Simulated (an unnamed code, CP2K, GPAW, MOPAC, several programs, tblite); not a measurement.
## What each method gives for MgZnTe2 (ordering on rocksalt)

An ordered 4-atom cell of MgZnTe2 on the rocksalt lattice (R-3m), relaxed with r2SCAN in the unnamed code, was computed with several methods. It is trigonal, R-3m (No. 166); conventional cell a = 4.131 Å, c = 20.336 Å, 25.04 Å³ an atom. Mg has 6 Te at 2.97 Å; Zn has 6 Te at 2.89 Å; Te has 3 Zn at 2.89 Å and 3 Mg at 2.97 Å. Values at 0 K without nuclear motion; spin polarisation is off, and the phase may be a hypothetical one.

```cif
data_structure
_symmetry_space_group_name_H-M 'R-3m:H'
_symmetry_Int_Tables_number 166
_cell_length_a 4.1310
_cell_length_b 4.1310
_cell_length_c 20.3357
_cell_angle_alpha 90.000
_cell_angle_beta 90.000
_cell_angle_gamma 120.000
_cell_volume 300.54
loop_
_atom_site_label
_atom_site_type_symbol
_atom_site_symmetry_multiplicity
_atom_site_Wyckoff_symbol
_atom_site_fract_x
_atom_site_fract_y
_atom_site_fract_z
_atom_site_occupancy
Mg1 Mg 3 a 0.00000 0.00000 0.00000 1
Zn1 Zn 3 b 0.33333 0.66667 0.16667 1
Te1 Te 6 c 0.00000 0.00000 0.24654 1
```

Gaps and times are for a single point on this cell; volume and bulk modulus come from each method's own relaxation or energy curve at fixed shape, which is too stiff where a cell has free coordinates or axes. Times are rough, from shared hosts (Arm Neoverse V2), and each method has its own mesh and cell size. A double dagger marks a value from a curve with shape and coordinates held. PM6 (MOPAC), PM7 (MOPAC), GFN1-xTB (tblite), GFN2-xTB (tblite) treat a cluster of cells at its zone centre, which samples few k points: where these miss a band edge, the gap comes out too large for that reason alone. Gaps from k meshes are read at a limited set of points (mesh, symmetry points, PBE's band edges), so each method's own least gap may be somewhat smaller. xTB and the PM methods were fitted mostly to molecules, and can miss a solid's gap by electronvolts. Minimal bases can be far off for gaps. d marks a direct gap, i an indirect one (no mark: not told apart), a dash a value that wasn't computed or didn't pass its checks.

```csv
method,kind,gap (eV),own volume (Å³/atom),bulk modulus (GPa),atoms computed,processor time
light PBE (260 eV and a coarse mesh),light plane-wave,overlap 0.47,–,–,4,1.8 s
PM7 (MOPAC),semi-empirical,9.54,–,–,108,–
PM6 (MOPAC),semi-empirical,5.53,–,–,108,–
GFN1-xTB (tblite),tight binding,0.29,23.25‡,66‡,108,–
PBE,semilocal,overlap 0.47,25.50,49‡,4,12 s
GFN2-xTB (tblite),tight binding,0.85,–,–,108,–
PBE/single zeta (GPAW),small basis,overlap 0.42,–,–,4,–
r2SCAN,semilocal,overlap 0.39,25.04,55‡,4,33 s
PBE/SZV (CP2K),small basis,overlap 0.41,–,–,4,–
PBE/DZVP (CP2K),small basis,overlap 0.44,26.26‡,47‡,4,–
```

Volumes against r2SCAN's: PBE +1.8 %.

With PBE and r2SCAN the bands overlap or touch, or nearly. Semilocal functionals can close a real gap, so this doesn't show a metal; small gaps of other methods may in turn close between the points read or with spin-orbit coupling, and the solid may be a semimetal.

No spin-orbit coupling is included; it can move band edges with weight on the heavy atoms by tenths of an eV.
